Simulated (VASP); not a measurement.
# KH5 (F-43m) in VASP: density of states with PBE

Aim: the density of states of KH5 with PBE.

Program: VASP 6.6.1. These are calculated values, not measurements. Logs are shortened: lines on timing, memory, paths and dates and some standing lists are left out, and cuts for length are marked.

## (1) Starting point

It takes space group F-43m (No. 216, cubic). Conventional cell: a = 6.096 Å, b = 6.096 Å, c = 6.096 Å, α = 90.00°, β = 90.00°, γ = 90.00°. K (site symmetry -43m) has 16 H at 2.64 Å as nearest neighbours. Around H (site symmetry -43m) lie 12 H at 2.49 Å and 4 K at 2.64 Å. H (site symmetry 3m) is surrounded by 3 H at 1.45 Å.

The cell was built by a generator and needn't be a form met in nature.

## (2) Density of states, PBE

POSCAR

```
KH5
1.0
    0.0000000000      3.0480783259      3.0480783259
    3.0480783259      0.0000000000      3.0480783259
    3.0480783259      3.0480783259      0.0000000000
K H
1 5
Direct
    0.0000000000      0.0000000000      0.0000000000
    0.2500000000      0.2500000000      0.2500000000
    0.5838590088      0.5838590088      0.5838590088
    0.2484229735      0.5838590088      0.5838590088
    0.5838590088      0.5838590088      0.2484229735
    0.5838590088      0.2484229735      0.5838590088
```

INCAR.step1

```
PREC = Accurate ; ENCUT = 520
EDIFF = 1E-7 ; ISMEAR = 0
SIGMA = 0.1 ; LREAL = F
LASPH = T ; NELM = 100
ALGO = Fast ; ISIF = 2
LWAVE = F ; LCHARG = T
GGA = PE ; NBANDS = 16
```

KPOINTS.step1

```
Automatic mesh
0
Gamma
  10 10 10
```

INCAR.step2

```
PREC = Accurate ; ENCUT = 520
EDIFF = 1E-7 ; ISMEAR = -5
SIGMA = 0.1 ; LREAL = F
LASPH = T ; NELM = 100
ALGO = Fast ; ISIF = 2
LWAVE = F ; LCHARG = F
GGA = PE ; LORBIT = 11
NEDOS = 2001 ; ICHARG = 11
```

KPOINTS.step2

```
Automatic mesh
0
Gamma
  15 15 15
```

Potentials or basis: VASP PAW PBE potentials, release 64 (K_sv, H).

Launch:

```console
cat potpaw_PBE.64/K_sv/POTCAR potpaw_PBE.64/H/POTCAR > POTCAR
cp INCAR.step1 INCAR
cp KPOINTS.step1 KPOINTS
mpirun -np 1 vasp_std > vasp.out
cp INCAR.step2 INCAR
cp KPOINTS.step2 KPOINTS
mpirun -np 1 vasp_std > vasp.out
```

OUTCAR:

```text
PREC = Accurate
   ENCUT = 520
   EDIFF = 1E-7
   ISMEAR = -5
   LREAL = F
   LASPH = T
   NELM = 100
   ISIF = 2
   GGA = PE
   LORBIT = 11
   ICHARG = 11

 ion  position               nearest neighbor table
   1  0.000  0.000  0.000-
   2  0.250  0.250  0.250-
   3  0.584  0.584  0.584-
   4  0.248  0.584  0.584-
   5  0.584  0.584  0.248-
   6  0.584  0.248  0.584-

  LATTYP: Found a face centered cubic cell.
 ALAT       =     6.0961566518

  Lattice vectors:

 A1 = (   0.0000000000,   3.0480783259,   3.0480783259)
 A2 = (   3.0480783259,   0.0000000000,   3.0480783259)
 A3 = (   3.0480783259,   3.0480783259,   0.0000000000)

Analysis of symmetry for initial positions (statically):
=====================================================================
 Subroutine PRICEL returns:
 Original cell was already a primitive cell.

 Routine SETGRP: Setting up the symmetry group for a
 face centered cubic supercell.

 Subroutine GETGRP returns: Found 24 space group operations
 (whereof 24 operations were pure point group operations)
 out of a pool of 48 trial point group operations.

The static configuration has the point symmetry T_d .

Analysis of symmetry for dynamics (positions and initial velocities):
=====================================================================
 Subroutine PRICEL returns:
 Original cell was already a primitive cell.

 Routine SETGRP: Setting up the symmetry group for a
 face centered cubic supercell.

 Subroutine GETGRP returns: Found 24 space group operations
 (whereof 24 operations were pure point group operations)
 out of a pool of 48 trial point group operations.

The dynamic configuration has the point symmetry T_d .

 Subroutine INISYM returns: Found 24 space group operations
 (whereof 24 operations are pure point group operations),
 and found     1 'primitive' translations

----------------------------------------------------------------------------------------

                                     Primitive cell

  volume of cell :      56.6381

  direct lattice vectors                    reciprocal lattice vectors
     0.000000000  3.048078326  3.048078326    -0.164037779  0.164037779  0.164037779
     3.048078326  0.000000000  3.048078326     0.164037779 -0.164037779  0.164037779
     3.048078326  3.048078326  0.000000000     0.164037779  0.164037779 -0.164037779

  length of vectors
     4.310633708  4.310633708  4.310633708     0.284121768  0.284121768  0.284121768

  position of ions in fractional coordinates (direct lattice)
     0.000000000  0.000000000  0.000000000
     0.250000000  0.250000000  0.250000000
     0.583859009  0.583859009  0.583859009
     0.248422973  0.583859009  0.583859009
     0.583859009  0.583859009  0.248422973
     0.583859009  0.248422973  0.583859009

  ion indices of the primitive-cell ions
   primitive index   ion index
                 1           1
                 2           2
                 3           3
                 4           4
                 5           5
                 6           6

----------------------------------------------------------------------------------------

 KPOINTS: Automatic mesh

Automatic generation of k-mesh.
 Grid dimensions read from file:
 generate k-points for:   15   15   15

 Generating k-lattice:

  Cartesian coordinates                     Fractional coordinates (reciprocal lattice)
    -0.010935852  0.010935852  0.010935852     0.066666667  0.000000000  0.000000000
     0.010935852 -0.010935852  0.010935852     0.000000000  0.066666667  0.000000000
     0.010935852  0.010935852 -0.010935852     0.000000000  0.000000000  0.066666667

  Length of vectors
     0.018941451  0.018941451  0.018941451

  Shift w.r.t. Gamma in fractional coordinates (k-lattice)
     0.000000000  0.000000000  0.000000000

 TETIRR: Found    484 inequivalent tetrahedra from    20250

 Subroutine IBZKPT returns following result:
 ===========================================

 Found    120 irreducible k-points:

 Following reciprocal coordinates:
            Coordinates               Weight
  0.000000  0.000000  0.000000      1.000000
  0.066667  0.000000  0.000000      8.000000
  0.133333  0.000000  0.000000      8.000000
  0.200000  0.000000  0.000000      8.000000
  0.266667  0.000000  0.000000      8.000000
  0.333333  0.000000  0.000000      8.000000
[... 16 lines left out ...]
  0.133333  0.133333  0.000000      6.000000
  0.200000  0.133333  0.000000     24.000000
 [... further k-points ...]
   k-points           NKPTS =    120   k-points in BZ     NKDIM =    120   number of bands    NBANDS=     11
   number of dos      NEDOS =   2001   number of ions     NIONS =      6
   total plane-waves  NPLWV =  32768
   dimension x,y,z NGX =    32 NGY =   32 NGZ =   32
   dimension x,y,z NGXF=    64 NGYF=   64 NGZF=   64
   ions per type =               1   5
   NGX,Y,Z   is equivalent  to a cutoff of  12.34, 12.34, 12.34 a.u.
   NGXF,Y,Z  is equivalent  to a cutoff of  24.68, 24.68, 24.68 a.u.
 SYSTEM =  unknown system
   PREC   = accura    normal or accurate (medium, high low for compatibility)
   ISTART =      0    job   : 0-new  1-cont  2-samecut
   ICHARG =     11    charge: 1-file 2-atom 10-const
   ISPIN  =      1    spin polarized calculation?
   LNONCOLLINEAR =      F non collinear calculations
   LSORBIT =      F    spin-orbit coupling
   LASPH  =      T    aspherical Exc in radial PAW
   ENCUT  =  520.0 eV  38.22 Ry    6.18 a.u.   8.01  8.01  8.01*2*pi/ulx,y,z
   NELM   =    100;   NELMIN=  2; NELMDL=  0     # of ELM steps
   EDIFF  = 0.1E-06   stopping-criterion for ELM
   LREAL  =      F    real-space projection
   EDIFFG = 0.1E-05   stopping-criterion for IOM
   NSW    =      0    number of steps for IOM
   IBRION =     -1    ionic relax: 0-MD 1-quasi-New 2-CG
   NFREE  =      0    steps in history (QN), initial steepest desc. (CG)
   ISIF   =      2    stress and relaxation
   ISYM   =      2    0-nonsym 1-usesym 2-fastsym
   POTIM  = 0.5000    time-step for ionic-motion
   TEBEG  =    0.0;   TEEND  =   0.0 temperature during run
   PSTRESS=    0.0 pullay stress
   NELECT =      14.0000    total number of electrons
   NUPDOWN=      -1.0000    fix difference up-down
   EMIN   =  10.00;   EMAX   =-10.00  energy-range for DOS
   EFERMI =   0.00;   METHOD = LEGACY
   ISMEAR =    -5;   SIGMA  =   0.10  broadening in eV -4-tet -1-fermi 0-gaus
   EFERMI_NEDOS =   21; number of points for ismear=-14 and -15
   IALGO  =     68    algorithm
   IMIX   =      4    mixing-type and parameters
     AMIX     =   0.40;   BMIX     =  1.00
     AMIX_MAG =   1.60;   BMIX_MAG =  1.00
  volume/ion in A,a.u.               =       9.44        63.70
  Fermi-wavevector in a.u.,A,eV,Ry     =   1.027420  1.941542 14.362202  1.055592
  Thomas-Fermi vector in A             =   2.161364
   LORBIT       =     11    0 simple, 1 ext, 2 COOP (PROOUT), +10 PAW based schemes
   GGA     = PE    functional components
   LHFCALC =     F    Hartree Fock is set to
   AEXX    =    0.0000 exact exchange contribution
   IVDW    =     0    specifies the selected vdW correction
   LEPSILON=     F    determine dielectric tensor
   LRPA    =     F    only Hartree local field effects (RPA)
 non-spin polarized calculation
 RMM-DIIS sequential band-by-band and
 Fermi weights with tetrahedron method with Bloechl corrections
  energy-cutoff  :      520.00
  volume of cell :       56.64
 maximum number of plane-waves:      1548

 number of electron      14.0000001 magnetization

 Free energy of the ion-electron system (eV)
  ---------------------------------------------------
  ext. energy  EPLUGINS =         0.00000000
  ---------------------------------------------------
  free energy    TOTEN  =       -10.96306316 eV

  energy without entropy =      -10.96306316  energy(sigma->0) =      -10.96306316

 E-fermi :  -0.2705     XC(G=0):  -8.5561

 val. band max:       -0.2711321505   @ k =   0.2667   0.1333   0.0667
 cond. band min:      -0.2825269729   @ k =  -0.4000   0.4667   0.1333
 fundamental gap:     -0.0113948224
 Fermi energy:        -0.2704859782

 k-point     1 :       0.0000    0.0000    0.0000
  band No.  band energies     occupation
      1     -29.3143      2.00000
      2     -12.8110      2.00000
      3     -12.8110      2.00000
      4     -12.8110      2.00000
      5      -9.4911      2.00000
      6      -0.6956      2.00000
      7       0.5919      0.00000
      8       0.5919      0.00000
      9       0.5919      0.00000
     10       5.4696      0.00000
     11       5.4880      0.00000

 k-point     2 :       0.0667    0.0000    0.0000
  band No.  band energies     occupation
      1     -29.3135      2.00000
      2     -12.8339      2.00000
      3     -12.8120      2.00000
      4     -12.8120      2.00000
      5      -9.4428      2.00000
      6      -0.8179      2.00000
      7       0.5178      0.00000
      8       0.5556      0.00000
      9       0.5556      0.00000
     10       5.4809      0.00000
     11       5.5018      0.00000

 k-point     3 :       0.1333    0.0000    0.0000
  band No.  band energies     occupation
      1     -29.3111      2.00000
      2     -12.8960      2.00000
      3     -12.8149      2.00000
      4     -12.8149      2.00000
      5      -9.3071      2.00000
      6      -1.1628      2.00000
      7       0.3612      0.00000
      8       0.4555      0.00000
      9       0.4555      0.00000
     10       5.6149      0.00000
     11       5.6202      0.00000

 k-point     4 :       0.2000    0.0000    0.0000
  band No.  band energies     occupation
      1     -29.3075      2.00000
      2     -12.9813      2.00000
      3     -12.8192      2.00000
      4     -12.8192      2.00000
      5      -9.1071      2.00000
      6      -1.6518      2.00000
      7       0.2163      0.00000
      8       0.3154      0.00000
      9       0.3154      0.00000
     10       5.8345      0.00000
     11       5.9481      0.00000
[... 239 lines left out ...]
 k-point    22 :      -0.0667    0.0667    0.0000
  band No.  band energies     occupation
      1     -29.3121      2.00000
      2     -12.8662      2.00000
      3     -12.8193      2.00000
      4     -12.8112      2.00000
      5      -9.3666      2.00000
      6      -1.0077      2.00000
      7       0.3451      0.00000
      8       0.4924      0.00000
      9       0.5774      0.00000
     10       5.4601      0.00000
     11       5.7524      0.00000

 k-point    23 :       0.1333    0.1333    0.0000
  band No.  band energies     occupation
      1     -29.3100      2.00000
      2     -12.8973      2.00000
      3     -12.8266      2.00000
      4     -12.8266      2.00000
      5      -9.2619      2.00000
      6      -1.2671      2.00000
      7       0.2323      0.00000
      8       0.4494      0.00000
      9       0.4494      0.00000
     10       5.2085      0.00000
     11       6.0993      0.00000

 k-point    24 :       0.2000    0.1333    0.0000
  band No.  band energies     occupation
      1     -29.3073      2.00000
      2     -12.9492      2.00000
      3     -12.8340      2.00000
      4     -12.8315      2.00000
      5      -9.1306      2.00000
      6      -1.5709      2.00000
      7      -0.0234     -0.23976
      8       0.3676      0.00000
      9       0.4763      0.00000
     10       5.2958      0.00000
     11       6.4281      0.00000

 [... further k-points ...]

------------------------ aborting loop because EDIFF is reached ----------------------------------------

  FORCE on cell =-STRESS in cart. coord.  units (eV):
  Direction    XX          YY          ZZ          XY          YZ          ZX
  --------------------------------------------------------------------------------------
  -------------------------------------------------------------------------------------
  Total       -0.0088477     -0.0088477     -0.0088477     -0.0000000     -0.0000000      0.0000000
  in kB       -0.2502835     -0.2502835     -0.2502835     -0.0000000     -0.0000000      0.0000000
  external PRESSURE =      -0.2502835 kB  Pullay stress =       0.0000000 kB

 VOLUME and BASIS-vectors are now :
 -----------------------------------------------------------------------------
  energy-cutoff  :      520.00
  volume of cell :       56.64
      direct lattice vectors                 reciprocal lattice vectors
     0.000000000  3.048078326  3.048078326    -0.164037779  0.164037779  0.164037779
     3.048078326  0.000000000  3.048078326     0.164037779 -0.164037779  0.164037779
     3.048078326  3.048078326  0.000000000     0.164037779  0.164037779 -0.164037779

 POSITION                                       TOTAL-FORCE (eV/Angst)
 -----------------------------------------------------------------------------------
      0.00000      0.00000      0.00000        -0.000000     -0.000000     -0.000000
      1.52404      1.52404      1.52404        -0.000000     -0.000000     -0.000000
      3.55930      3.55930      3.55930        -0.006135     -0.006135     -0.006135
      3.55930      2.53686      2.53686        -0.006135      0.006135      0.006135
      2.53686      2.53686      3.55930         0.006135      0.006135     -0.006135
      2.53686      3.55930      2.53686         0.006135     -0.006135      0.006135
 -----------------------------------------------------------------------------------
    total drift:                                0.000000      0.000000      0.000000

  FREE ENERGIE OF THE ION-ELECTRON SYSTEM (eV)
  ---------------------------------------------------
  free  energy   TOTEN  =       -10.9630631647 eV

  energy  without entropy=      -10.9630631647  energy(sigma->0) =      -10.96306316

 total charge

# of ion       s       p       d       tot
------------------------------------------
    1        1.973   5.595   0.059   7.627
    2        0.445   0.002   0.000   0.447
    3        0.388   0.013   0.000   0.401
    4        0.388   0.013   0.000   0.401
    5        0.388   0.013   0.000   0.401
    6        0.388   0.013   0.000   0.401
--------------------------------------------------
tot          3.970   5.650   0.059   9.679
```

It took 76 s on 1 thread of AMD EPYC 9R45 (Zen 5), shared host; peak memory 0.19 GiB.

What came out:

```
Valence electrons inside the program's atomic spheres : K 7.63; H 0.45, 0.40
```

States per cell in windows of 1 eV (zero at the Fermi level; states under -8 eV left out):
```tsv
from (eV)	total	K1_d	H2_s	H3_s	H4_s	H5_s	H6_s
-8.0	0.00	0.00	0.00	0.00	0.00	0.00	0.00
-7.0	0.00	0.00	0.00	0.00	0.00	0.00	0.00
-6.0	0.00	0.00	0.00	0.00	0.00	0.00	0.00
-5.0	0.00	0.00	0.00	0.00	0.00	0.00	0.00
-4.0	0.00	0.00	0.00	0.00	0.00	0.00	0.00
-3.0	1.73	0.02	0.27	0.05	0.05	0.05	0.05
-2.0	1.06	0.01	0.08	0.06	0.06	0.06	0.06
-1.0	1.30	0.03	0.09	0.08	0.08	0.08	0.08
0.0	2.75	0.05	0.07	0.24	0.24	0.24	0.24
1.0	1.19	0.01	0.13	0.09	0.09	0.09	0.09
2.0	0.00	0.00	0.00	0.00	0.00	0.00	0.00
3.0	0.00	0.00	0.00	0.00	0.00	0.00	0.00
4.0	0.00	0.00	0.00	0.00	0.00	0.00	0.00
5.0	0.27	0.06	0.00	0.00	0.00	0.00	0.00
6.0	1.30	0.28	0.01	0.01	0.01	0.01	0.01
7.0	1.91	0.47	0.01	0.02	0.02	0.02	0.02
```

Caveat: tetrahedron occupations give inexact forces and stress in metals.
